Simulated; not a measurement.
Start of a relaxation of BeZn₅Te₆:

```cif
data_structure
_symmetry_space_group_name_H-M 'P-3m1'
_symmetry_Int_Tables_number 164
_cell_length_a 4.0790
_cell_length_b 4.0790
_cell_length_c 19.9830
_cell_angle_alpha 90.000
_cell_angle_beta 90.000
_cell_angle_gamma 120.000
_cell_volume 287.94
loop_
_atom_site_label
_atom_site_type_symbol
_atom_site_symmetry_multiplicity
_atom_site_Wyckoff_symbol
_atom_site_fract_x
_atom_site_fract_y
_atom_site_fract_z
_atom_site_occupancy
Be1 Be 1 b 0.00000 0.00000 0.50000 1
Zn1 Zn 2 d 0.33333 0.66667 0.83333 1
Zn2 Zn 2 d 0.66667 0.33333 0.66667 1
Zn3 Zn 1 a 0.00000 0.00000 0.00000 1
Te1 Te 2 c 0.00000 0.00000 0.75000 1
Te2 Te 2 d 0.33333 0.66667 0.58333 1
Te3 Te 2 d 0.33333 0.66667 0.08333 1
```

Computed with DFT PBE, scalar-relativistic, plane waves, PAW. Cutoff 420 eV, Gaussian smearing, Γ-centred meshes. Cell and atoms relax first on a coarse mesh and then on a finer one. In between, the cell is made exact in the group found at 0.06 Å. In metals the finer mesh still leaves noise of several meV/atom or more. The steps can't lower the symmetry of their start. No spin polarisation.

A guess keeps its type if space group and coordination stay and the shape of the cell changes little (axis ratios within about 15 %, angles within 6°); the volume may change.

Task: Does this structure survive the relaxation?

Result: It keeps its type. The symmetry stays P-3m1 (No. 164). The volume per atom shrinks by 3.2 %, from 24.0 to 23.2 Å³. The shortest distance goes from 2.88 Å (Be–Te and Zn–Te) to 2.74 Å (Be–Te). The ratio c/a of the conventional cell changes by a factor of 1.01. Counting neighbours within 15 % of an atom's shortest distance, the start has Be 6, Te 6, Zn 6 and the end Be 6, Te 6, Zn 6.

The zero of energy is the elements' standard structures at the same level; no fitted shifts are applied.

Task: At what energy does it end?

Result: −0.11 eV/atom.

The last run used a 12×12×2 mesh (in the run's order of axes) for its 12-atom cell and Gaussian smearing of 0.10 eV. Spin–orbit coupling, which can matter for Te, is left out. The reference form of Te is held partly by dispersion forces, which this level lacks. Symmetry constrained the relaxation, so the result can be a saddle point. Another cell of BeZn5Te6 relaxed alike, in P-4m2, lies 0.32 eV/atom lower, so this cell isn't the stable form at this level.

Wall time of the runs with 12 atoms in the input, where recorded: PBE single point, 5.5 s; PBE cell relaxation (3 runs), 28 s to 2.3 min each. They ran on one thread of AMD EPYC 9R45 (Zen 5). Launch command: `dft run input.yaml --threads 1 --pin off --max-ram 2560MiB --backend cpu --events-out ev --progress --plain --runs-dir out`. Each time covers all that its run computed. The hosts were shared, and the program was a development build.
